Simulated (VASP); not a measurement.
# TiTe (Fm-3m) in VASP: notebook, part 2 of 2

VASP 6.6.1. Earlier steps stand in the parts before.

## 3. Band structure, PBE, spin-orbit coupling, no magnetisation

File POSCAR:

```
TiTe
1.0
    0.0000000000      3.0500668100      3.0500668100
    3.0500668100      0.0000000000      3.0500668100
    3.0500668100      3.0500668100      0.0000000000
Ti Te
1 1
Direct
    0.5000000000      0.5000000000      0.5000000000
    0.0000000000      0.0000000000      0.0000000000
```

File INCAR.step1:

```
SYSTEM = TiTe
PREC     = Accurate       ! precision mode
ENCUT    = 520            ! plane-wave cutoff, eV
EDIFF    = 1E-7           ! SCF threshold, eV
ISMEAR   = -1             ! smearing method
SIGMA    = 0.05           ! smearing width, eV
LREAL    = .False.        ! projectors in reciprocal space
LASPH    = .True.         ! aspherical terms in the spheres
NELM     = 80             ! most SCF steps
ALGO     = Fast           ! electronic algorithm
ISIF     = 2              ! what is computed and relaxed
LWAVE    = .False.        ! write WAVECAR
LCHARG   = .True.         ! write CHGCAR
MAGMOM   = 0 0 0 0 0 0    ! initial moments
LORBIT   = 11             ! projections on sites
LSORBIT  = .True.         ! spin-orbit coupling
GGA_COMPAT= .False.      
LMAXMIX  = 4              ! l up to which the mixer works
GGA      = PE             ! functional
NBANDS   = 30             ! bands
```

File KPOINTS.step1:

```
Automatic mesh
0
Gamma
  6 6 6
  0 0 0
```

File INCAR.step2:

```
SYSTEM = TiTe
PREC     = Accurate       ! precision mode
ENCUT    = 520            ! plane-wave cutoff, eV
EDIFF    = 1E-7           ! SCF threshold, eV
ISMEAR   = 0              ! smearing method
SIGMA    = 0.05           ! smearing width, eV
LREAL    = .False.        ! projectors in reciprocal space
LASPH    = .True.         ! aspherical terms in the spheres
NELM     = 80             ! most SCF steps
ALGO     = Fast           ! electronic algorithm
ISIF     = 2              ! what is computed and relaxed
LWAVE    = .False.        ! write WAVECAR
LCHARG   = .False.        ! write CHGCAR
MAGMOM   = 0 0 0 0 0 0    ! initial moments
LORBIT   = 11             ! projections on sites
LSORBIT  = .True.         ! spin-orbit coupling
GGA_COMPAT= .False.      
LMAXMIX  = 4              ! l up to which the mixer works
GGA      = PE             ! functional
NBANDS   = 30             ! bands
ICHARG   = 11             ! starting density
```

File KPOINTS.step2:

```
path GXWKGLUWLK,UX
10
line-mode
reciprocal
 0.0000000000  0.0000000000  0.0000000000  G
 0.5000000000  0.0000000000  0.5000000000  X

 0.5000000000  0.0000000000  0.5000000000  X
 0.5000000000  0.2500000000  0.7500000000  W

 0.5000000000  0.2500000000  0.7500000000  W
 0.3750000000  0.3750000000  0.7500000000  K

 0.3750000000  0.3750000000  0.7500000000  K
 0.0000000000  0.0000000000  0.0000000000  G

 0.0000000000  0.0000000000  0.0000000000  G
 0.5000000000  0.5000000000  0.5000000000  L

 0.5000000000  0.5000000000  0.5000000000  L
 0.6250000000  0.2500000000  0.6250000000  U

 0.6250000000  0.2500000000  0.6250000000  U
 0.5000000000  0.2500000000  0.7500000000  W

 0.5000000000  0.2500000000  0.7500000000  W
 0.5000000000  0.5000000000  0.5000000000  L

 0.5000000000  0.5000000000  0.5000000000  L
 0.3750000000  0.3750000000  0.7500000000  K

 0.6250000000  0.2500000000  0.6250000000  U
 0.5000000000  0.0000000000  0.5000000000  X
```

Potentials or basis: VASP PAW PBE potentials, release 64 (Ti_sv, Te).

On the command line:

```bash
$ cat potpaw_PBE.64/Ti_sv/POTCAR potpaw_PBE.64/Te/POTCAR > POTCAR
$ cp INCAR.step1 INCAR
$ cp KPOINTS.step1 KPOINTS
$ mpirun -np 1 vasp_ncl > vasp.out
$ cp INCAR.step2 INCAR
$ cp KPOINTS.step2 KPOINTS
$ mpirun -np 1 vasp_ncl > vasp.out
```

OUTCAR:

```text
SYSTEM = TiTe
   PREC = Accurate
   ENCUT = 520
   EDIFF = 1E-7
   ISMEAR = 0
   LREAL = .False.
   LASPH = .True.
   NELM = 80
   ISIF = 2
   LORBIT = 11
   LSORBIT = .True.
   GGA = PE
   ICHARG = 11

 ion  position               nearest neighbor table
   1  0.500  0.500  0.500-   2 3.05   2 3.05   2 3.05   2 3.05   2 3.05   2 3.05
   2  0.000  0.000  0.000-   1 3.05   1 3.05   1 3.05   1 3.05   1 3.05   1 3.05

  LATTYP: Found a face centered cubic cell.
 ALAT       =     6.1001336200

  Lattice vectors:

[... 1049 lines left out ...]
     0.0000000    -0.0000751     0.0000000    -0.0000751     0.0000000
    -0.0000313    -0.0000313    -0.0000751     0.0000000    -0.0000250
    -0.0001001    -0.0000250     0.0000000    -0.0000250     0.0000000
 l=   3
     0.0000000     0.0000000     0.0000000     0.0000000     0.0000000     0.0000000     0.0000000
     0.0000000     0.0000000     0.0000000     0.0000000     0.0000000     0.0000000     0.0000000
     0.0000000     0.0000000     0.0000000     0.0000000     0.0000000     0.0000000     0.0000000
     0.0000000     0.0000000     0.0000000     0.0000000     0.0000000     0.0000000     0.0000000
     0.0000000     0.0000000     0.0000000     0.0000000     0.0000000     0.0000000     0.0000000
     0.0000000     0.0000000     0.0000000     0.0000000     0.0000000     0.0000000     0.0000000
     0.0000000     0.0000000     0.0000000     0.0000000     0.0000000     0.0000000     0.0000000

 total charge

# of ion       s       p       d       tot
------------------------------------------
    1        2.099   6.036   1.754   9.889
    2        1.333   2.083   0.043   3.459
--------------------------------------------------
tot          3.432   8.119   1.797  13.348

 magnetization (x)

# of ion       s       p       d       tot
------------------------------------------
    1        0.000   0.000  -0.000  -0.000
    2        0.000   0.000  -0.000   0.000
--------------------------------------------------
tot          0.000   0.000  -0.000   0.000

 magnetization (y)

# of ion       s       p       d       tot
------------------------------------------
    1        0.000   0.000   0.000   0.000
    2       -0.000   0.000  -0.000  -0.000
--------------------------------------------------
tot         -0.000   0.000   0.000  -0.000

 magnetization (z)

# of ion       s       p       d       tot
------------------------------------------
    1        0.000  -0.000   0.000   0.000
    2       -0.000   0.000  -0.000  -0.000
--------------------------------------------------
tot         -0.000   0.000   0.000  -0.000
```

OUTCAR.step1:

```text
SYSTEM = TiTe
   PREC = Accurate
   ENCUT = 520
   EDIFF = 1E-7
   ISMEAR = -1
   LREAL = .False.
   LASPH = .True.
   NELM = 80
   ISIF = 2
   LORBIT = 11
   LSORBIT = .True.
   GGA = PE

[... 825 lines left out ...]
 magnetization (y)

# of ion       s       p       d       tot
------------------------------------------
    1        0.000  -0.000   0.000   0.000
    2        0.000   0.000   0.000   0.000
--------------------------------------------------
tot          0.000   0.000   0.000   0.000

 magnetization (z)

# of ion       s       p       d       tot
------------------------------------------
    1       -0.000  -0.000   0.000  -0.000
    2        0.000  -0.000  -0.000  -0.000
--------------------------------------------------
tot         -0.000  -0.000   0.000  -0.000
```

OSZICAR.step1:

```text
N       E                     dE             d eps       ncg     rms          rms(c)
[... 29 lines left out ...]
RMM:  30    -0.112612718598E+02   -0.34149E-06   -0.38232E-06   921   0.400E-03    0.741E-04
RMM:  31    -0.112612721476E+02   -0.28787E-06   -0.31849E-06   788   0.338E-03    0.877E-04
RMM:  32    -0.112612723521E+02   -0.20445E-06   -0.22465E-06   775   0.288E-03    0.906E-04
RMM:  33    -0.112612725202E+02   -0.16812E-06   -0.18740E-06   723   0.250E-03    0.993E-04
RMM:  34    -0.112612726457E+02   -0.12552E-06   -0.13610E-06   758   0.232E-03    0.908E-04
RMM:  35    -0.112612727468E+02   -0.10105E-06   -0.11435E-06   695   0.199E-03    0.968E-04
RMM:  36    -0.112612728204E+02   -0.73601E-07   -0.82509E-07   675   0.177E-03
   1 F= -.11261273E+02 E0= -.11238306E+02  d E =-.459343E-01  mag=     0.0000     0.0000     0.0000
```

Run time: 6.1 min. Hardware: 1 thread of Intel Xeon 6975P-C (Granite Rapids), shared host; peak memory 0.45 GiB.

Caveat: the log is that of the step along the path at fixed density, whose energy, stress, charges and moments have no meaning.

## 4. Band structure, PBE

File INCAR:

```
SYSTEM = TiTe
ALGO = All ; EDIFF = 1E-7
ENCUT = 520 ; GGA = PE
ISIF = 2 ; ISMEAR = -1
LASPH = .TRUE. ; LCHARG = .FALSE.
LMAXMIX = 4 ; LREAL = .FALSE.
LWAVE = .FALSE. ; NBANDS = 16
NELM = 80 ; PREC = Accurate
SIGMA = 0.05
```

File KPOINTS:

```
k-points
0
G
  6 6 6
  0 0 0
```

POSCAR is that of step 3.

File KPOINTS_OPT:

```
path GXWKGLUWLK,UX
20
line-mode
reciprocal
 0.0000000000  0.0000000000  0.0000000000  G
 0.5000000000  0.0000000000  0.5000000000  X

 0.5000000000  0.0000000000  0.5000000000  X
 0.5000000000  0.2500000000  0.7500000000  W

 0.5000000000  0.2500000000  0.7500000000  W
 0.3750000000  0.3750000000  0.7500000000  K

 0.3750000000  0.3750000000  0.7500000000  K
 0.0000000000  0.0000000000  0.0000000000  G

 0.0000000000  0.0000000000  0.0000000000  G
 0.5000000000  0.5000000000  0.5000000000  L

 0.5000000000  0.5000000000  0.5000000000  L
 0.6250000000  0.2500000000  0.6250000000  U

 0.6250000000  0.2500000000  0.6250000000  U
 0.5000000000  0.2500000000  0.7500000000  W

 0.5000000000  0.2500000000  0.7500000000  W
 0.5000000000  0.5000000000  0.5000000000  L

 0.5000000000  0.5000000000  0.5000000000  L
 0.3750000000  0.3750000000  0.7500000000  K

 0.6250000000  0.2500000000  0.6250000000  U
 0.5000000000  0.0000000000  0.5000000000  X
```

On the command line:

```bash
$ cat potpaw_PBE.64/Ti_sv/POTCAR potpaw_PBE.64/Te/POTCAR > POTCAR
$ mpirun -np 1 vasp_std > vasp.out
```

Run time: 58 s. Hardware: 1 thread of Intel Xeon 6975P-C (Granite Rapids), shared host; peak memory 0.19 GiB.

The run converged. Its results:

* Free energy: -11.1626 eV
* Pressure: -10.6 GPa
* Band gap along the path: none (metal or under the smearing width)

Levels at the corners of the path, in eV from the Fermi level:
```csv
point,band 6,band 7,band 8,band 9,band 10,band 11,band 12,band 13
Γ,-1.51,-1.51,-1.51,-0.47,-0.47,-0.47,-0.33,-0.33
X,-4.94,-2.95,-2.95,-1.31,0.01,0.49,0.49,0.51
X,-4.94,-2.95,-2.95,-1.31,0.01,0.49,0.49,0.51
W,-4.28,-4.28,-3.89,0.11,0.11,0.24,0.49,0.60
W,-4.28,-4.28,-3.89,0.11,0.11,0.24,0.49,0.60
K,-4.61,-4.37,-3.13,-0.50,0.37,0.52,0.54,0.79
K,-4.61,-4.37,-3.13,-0.50,0.37,0.52,0.54,0.79
Γ,-1.51,-1.51,-1.51,-0.47,-0.47,-0.47,-0.33,-0.33
Γ,-1.51,-1.51,-1.51,-0.47,-0.47,-0.47,-0.33,-0.33
L,-5.70,-3.17,-3.17,0.26,0.26,0.41,2.07,2.36
L,-5.70,-3.17,-3.17,0.26,0.26,0.41,2.07,2.36
U,-4.61,-4.37,-3.13,-0.50,0.37,0.52,0.54,0.79
U,-4.61,-4.37,-3.13,-0.50,0.37,0.52,0.54,0.79
W,-4.28,-4.28,-3.89,0.11,0.11,0.24,0.49,0.60
W,-4.28,-4.28,-3.89,0.11,0.11,0.24,0.49,0.60
L,-5.70,-3.17,-3.17,0.26,0.26,0.41,2.07,2.36
L,-5.70,-3.17,-3.17,0.26,0.26,0.41,2.07,2.36
K,-4.61,-4.37,-3.13,-0.50,0.37,0.52,0.54,0.79
U,-4.61,-4.37,-3.13,-0.50,0.37,0.52,0.54,0.79
X,-4.94,-2.95,-2.95,-1.31,0.01,0.49,0.49,0.51
```

Caveat: spin-orbit coupling is left out, which moves the levels of the heavy elements.
